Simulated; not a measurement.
A crystal relaxed with r2SCAN in a PAW code has space group Pmm2 (No. 25) and a = 3.888 Å, b = 7.772 Å, c = 4.100 Å.

| atom | site | x | y | z |
| --- | --- | --- | --- | --- |
| Ca | 1c | 0.5000 | 0.0000 | 0.3378 |
| Xx | 2g | 0.0000 | 0.7577 | 0.8962 |
| O | 2h | 0.5000 | 0.7597 | 0.9539 |
| O | 1a | 0.0000 | 0.0000 | 0.9774 |
| O | 2g | 0.0000 | 0.7662 | 0.4566 |
| Ba | 1d | 0.5000 | 0.5000 | 0.4165 |
| O | 1b | 0.0000 | 0.5000 | 0.9350 |

The r2SCAN gap is indirect, 2.44 eV (U to Γ), below the direct gap of 2.83 eV at Z. With HSE06 the valence top lies at U and the conduction bottom at Γ, 3.55 eV higher; the smallest vertical gap, at Z, is 3.97 eV. Meshes: r2SCAN 6×4×6, HSE06 4×2×4. r2SCAN's ε∞ is 5.4 along x and y, 4.8 along z.

**Question.** Which element is Xx?
A. Ti
B. Sn
C. Zr
D. Hf

**Answer.** A. Xx is Ti: a 10-atom cell of BaCaTi2O6 built on tetragonal BaTiO3 (relaxed group Pmm2). Ca is surrounded by 8 O at 2.44–2.71 Å; Ti is surrounded by 6 O at 1.80–2.30 Å; O is surrounded by 2 Ti at 1.96 Å and 1 Ca at 2.44 Å and 2 Ba at 2.77–2.99 Å; O is surrounded by 2 Ti at 1.91 Å and 2 Ca at 2.44 Å; O is surrounded by 2 Ti at 1.80–2.30 Å and 2 Ca at 2.71 Å and 2 Ba at 2.84 Å; Ba is surrounded by 12 O at 2.77–2.99 Å; O is surrounded by 2 Ti at 2.01 Å and 4 Ba at 2.77–2.88 Å.

Simulation only: spin-unpolarised, and no claim that this is the phase found in nature.

Spin-orbit coupling is left out.

The meshes of the hybrids are coarse, so their gaps aren't converged to the digits shown.

For a response run the program warns that the ground state's bands aren't all converged, so ε∞ carries an extra error.

Run times: 7 timed runs behind this (inputs of 10 atoms) took 28 s to 5.9 min of wall time each (median 2 min), on 2 threads of AMD EPYC 7R13 (Zen 3), plus one NVIDIA H100 GPU for 3 of the runs. Among them: r2SCAN single point, 35 s on 2 threads; HSE06 single point, 83 s on one NVIDIA H100 GPU, with 2 threads; r2SCAN relaxation, 4.5 min on 2 threads. This isn't a like-for-like benchmark. The hosts were shared with other jobs. The program was a development build.
